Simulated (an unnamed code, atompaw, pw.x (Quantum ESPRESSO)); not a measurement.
# What a changed setting does to a pw.x run (sc Ta)

Potential: PAW, atompaw 4.2.0.5, PBE; core [Kr] 4d10 4f14, reference 5s2 5p6 5d3 6s2 6p0; waves: 5s (bound): rc 1.20 bohr; 6s (bound): rc 1.70 bohr; 5p (bound): rc 1.75 bohr; 6p (bound, empty): rc 2.65 bohr; 5d (bound): rc 2.65 bohr; 5d channel at 0.5 Ry: rc 2.65 bohr; local part: bessel scheme, radius 2.00 bohr; core correction: smooth core density matched at 1.75 bohr; augmentation: sinc compensation charge, radius 2.45 bohr; PAW radius 2.65 bohr; waves and projectors: custom polynom gramschmidtortho.

The reference run (k-mesh 12³, cutoffs 100/900 Ry, Fermi–Dirac 0.01 Ry, mixing_beta 0.4, conv_thr 1e-9, no spin) gives 1.33 GPa at 20.376 Å³/atom, where all-electron LAPW gives 1.79 GPa. This run, with its own iteration cap, changes conv_thr to 1.0, a wrong or extreme entry chosen on purpose.

```
&control
  calculation='scf', prefix='x', pseudo_dir='./', outdir='./tmp', tstress=.true., disk_io='none'
/
&system
  ibrav=0, nat=1, ntyp=1, ecutwfc=100, ecutrho=900, nbnd=14,
  occupations='smearing', smearing='fd', degauss=0.01
/
&electrons
  conv_thr=1, mixing_beta=0.4, electron_maxstep=70
/
ATOMIC_SPECIES
Ta 1.0 Ta.UPF
CELL_PARAMETERS angstrom
  2.73132247 0.00000000 0.00000000
  0.00000000 2.73132247 0.00000000
  0.00000000 0.00000000 2.73132247
ATOMIC_POSITIONS crystal
Ta 0.0000 0.0000 0.0000
K_POINTS automatic
12 12 12 0 0 0
```

```bash
pw.x < Ta.scf.in > Ta.scf.out
```

**Question.** How does the run end?

**Answer.** It converges in 1 iterations; the free energy moves by +374.9 meV/atom and the pressure by -226.61 GPa. The result is not a property of the crystal.

```
Message from routine setup:
     using ibrav=0 with symmetry is DISCOURAGED, use correct ibrav instead
     lattice parameter (alat)  =       5.1615  a.u.
     unit-cell volume          =     137.5041 (a.u.)^3
     number of electrons       =        13.00
     number of Kohn-Sham states=           14
     kinetic-energy cutoff     =     100.0000  Ry
     charge density cutoff     =     900.0000  Ry
     scf convergence threshold =      1.0E+00
     Exchange-correlation= SLA PW PBX PBC
     number of k points=    84  Fermi-Dirac smearing, width (Ry)=  0.0100
     iteration #  1     ecut=   100.00 Ry     beta= 0.40
     the Fermi energy is    16.0306 ev
!    total energy              =    -727.03099869 Ry
     estimated scf accuracy    <       0.02014029 Ry
     smearing contrib. (-TS)   =      -0.00367324 Ry
     convergence has been achieved in   1 iterations
          total   stress  (Ry/bohr**3)                   (kbar)     P=    -2252.85
     Message from routine punch:
     Nothing written, as per user request (disk_io='none')
```

The run took about 9.2 s on one core of a shared host (Intel(R) Xeon(R) 6975P-C, 192 threads, 378 GiB, load 56).

The version of Quantum ESPRESSO was 7.5.
